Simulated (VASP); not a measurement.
A run of VASP 6.6.1 is set up as follows.

The input INCAR:

```
SYSTEM = Cd4Sn4O11
  PREC = Accurate
  ENCUT = 520
  EDIFF = 1E-6
  ISMEAR = 0
  SIGMA = 0.1
  LREAL = .FALSE.
  LASPH = .TRUE.
  NELM = 80
  ALGO = Fast
  ISIF = 2
  LWAVE = .FALSE.
  LCHARG = .FALSE.
  GGA = PE
  NBANDS = 100
  ISYM = 0
```

KPOINTS

```
Automatic mesh
0
Gamma
  3 2 2
  0 0.5 0.5
```

POSCAR

```
Cd4Sn4O11
1.0
   -2.8451270341     -4.8745624173     -0.0026020209
   -2.6953314012      1.5411221143      5.0249440466
   -5.5117516154      3.1438973148     -5.1104594463
Cd Sn O
4 4 11
Direct
    0.4784168371      0.2383114452      0.1298508661
    0.9983132903      0.7335048127      0.6372188374
    0.5037153883      0.7625239087      0.8659785333
    0.9912670843      0.2496209436      0.3487587648
    0.4763703248      0.7865746189      0.3543182734
    0.0011643844      0.3117007329      0.8444304336
    0.5051085731      0.1905852252      0.6554522151
    0.9858239877      0.7297058788      0.1578259671
    0.6967175629      0.5271978803      0.2574044031
    0.2105374130      0.0281646278      0.7627145229
    0.3550354668      0.8487343727      0.1208290117
    0.8347160030      0.3283821269      0.6084851736
    0.8778246407      0.6507768575      0.9045841920
    0.3840467044      0.1346774806      0.4109777528
    0.1151003493      0.3759815340      0.0880625115
    0.6262748742      0.8489339369      0.5851906227
    0.6746699461      0.1605996483      0.8863278073
    0.1603841185      0.6414004117      0.3884166532
    0.2995951586      0.4715634391      0.7397439351
```

Potentials or basis: VASP PAW PBE potentials, release 64 (Cd, Sn_d, O).

Command:

```bash
$ cat potpaw_PBE.64/Cd/POTCAR potpaw_PBE.64/Sn_d/POTCAR potpaw_PBE.64/O/POTCAR > POTCAR
$ mpirun -np 1 vasp_std > vasp.out
```

(1) Estimate the pressure.

(2) Estimate the band gap on the k mesh.

Results:

(1) 0.7 GPa.

(2) 1.44 eV, indirect (least direct gap 1.87 eV).

Caveat: the k mesh is coarse (spacing up to 0.54 Å⁻¹), so the values aren't converged; spin-orbit coupling is left out, which moves the levels of the heavy elements.

Run time: the PBE single point behind this (19 atoms in its input) took 2.7 min of wall time on one MPI rank of Intel Xeon 6975P-C (Granite Rapids). The host was shared with other jobs.
